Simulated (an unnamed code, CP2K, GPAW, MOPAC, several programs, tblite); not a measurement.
# AlAs: cheap methods against density-functional theory

Aim: run AlAs through methods of unlike cost and see what each gets.

Computed with MOPAC, tblite, CP2K, GPAW, the unnamed code (versions at each run) (no spin polarisation, static lattice; gaps from single points on the cell relaxed beforehand with r²SCAN, unless a step's input says otherwise).

**1. Starting point**

The structure is hexagonal, space group P6_3mc (No. 186). Conventional cell: a = 4.007 Å, b = 4.007 Å, c = 6.584 Å, α = 90.00°, β = 90.00°, γ = 120.00°. Al (site symmetry 3m) is surrounded by 4 As at 2.46 to 2.47 Å. As (site symmetry 3m) is surrounded by 4 Al at 2.46 to 2.47 Å.

As a file:

```cif
data_structure
_symmetry_space_group_name_H-M 'P 1'
_symmetry_Int_Tables_number 1
_cell_length_a 4.0070
_cell_length_b 4.0070
_cell_length_c 6.5841
_cell_angle_alpha 90.000
_cell_angle_beta 90.000
_cell_angle_gamma 120.000
_cell_volume 91.55
loop_
_atom_site_label
_atom_site_type_symbol
_atom_site_fract_x
_atom_site_fract_y
_atom_site_fract_z
_atom_site_occupancy
Al1 Al 0.33333 0.66667 0.00026 1
Al2 Al 0.66667 0.33333 0.50026 1
As1 As 0.33333 0.66667 0.37474 1
As2 As 0.66667 0.33333 0.87474 1
```

The structure type (wurtzite) is imposed and need not be the compound's stable one.

**Question.** The methods are PM6, PM7, GFN1-xTB (tblite), GFN2-xTB (tblite), PBE/DZVP, PBE/single-zeta, PBE/SZV, coarse PBE, GLLB-SC, PBE, r2SCAN. What gap does r2SCAN give on this cell, and which other methods (full PBE left aside) come nearest to r2SCAN and farthest in gap, volume and bulk modulus?

| quantity | value |
| --- | --- |
| r2SCAN | gap 2.13 eV, 22.89 Å³/atom, B₀ 76 GPa |
| gap: nearest and farthest of the other methods | PBE/SZV (+0.18 eV), PM7 (+4.47 eV) |
| volume: nearest and farthest of the other methods | PM7 (-2.5 %), PBE/SZV (+7.0 %) |
| bulk modulus: nearest and farthest of the other methods | PBE/DZVP, PBE/SZV (about 13 % off); PM7 (+101 %) |

**Reading.** For the gap, of the 8 methods compared (full PBE left aside), PBE/SZV comes nearest to r2SCAN and PM7 is farthest. For the volume, of the 5 methods compared (full PBE left aside), PM7 comes nearest to r2SCAN and PBE/SZV is farthest. For the bulk modulus (full PBE left aside), PBE/DZVP, PBE/SZV tie for nearest to r2SCAN; PM7 is farthest. A minimal basis or a coarse cutoff and mesh shifts results by its own error, so closeness to r2SCAN can be chance. Cluster runs see only the k-points that fold onto the zone centre, so their gaps can miss the band edges. GLLB-SC is compared with its derivative discontinuity added. PM6 ended in an unphysical state and is left out of the comparison. No volume is given for PBE/single-zeta, coarse PBE, which can hide a larger miss. r2SCAN is a yardstick, not the truth: it usually gives gaps below the measured ones.
